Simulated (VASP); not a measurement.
Input of a VASP 6.6.1 run:

Contents of INCAR:

```
ALGO = Fast ; DIPOL = 0.5 0.5 0.500
EDIFF = 1E-7 ; ENCUT = 520
GGA = PE ; IDIPOL = 3
ISIF = 2 ; ISMEAR = 0
IVDW = 12 ; LASPH = T
LCHARG = F ; LDIPOL = T
LREAL = F ; LWAVE = F
NBANDS = 16 ; NELM = 80
PREC = Accurate ; SIGMA = 0.1
```

The input KPOINTS:

```
k-points
0
Gamma
  6 6 1
```

Contents of POSCAR:

```
GaN
1.0
    3.2753186105      0.0000000000      0.0000000000
   -1.6376593052      2.8365091221      0.0000000000
    0.0000000000      0.0000000000     28.0000000000
Ga N
1 1
Direct
    0.3333333333      0.6666666667      0.5068928571
    0.6666666667      0.3333333333      0.4931071429
```

Potentials or basis: VASP PAW PBE potentials, release 64 (Ga_d, N).

Launch:

```console
$ cat potpaw_PBE.64/Ga_d/POTCAR potpaw_PBE.64/N/POTCAR > POTCAR
$ mpirun -np 1 vasp_std > vasp.out
```

Task: What does it give for the largest force?

Result: 1.580 eV/Å.

Task: Estimate the dispersion energy per atom.

Result: -0.084 eV.

Task: Estimate the band gap on the k mesh.

Result: 1.77 eV, indirect (least direct gap 1.90 eV).

Forces on the atoms (eV/Å):
```
Ga   0.000  0.000 -1.580
N    0.000  0.000  1.580
```

Run time: the PBE+D3(BJ) single point behind this (2 atoms in its input) took 42 s (wall time) on one MPI rank of Intel Xeon 6975P-C (Granite Rapids). The host was shared with other jobs, which can slow a run.
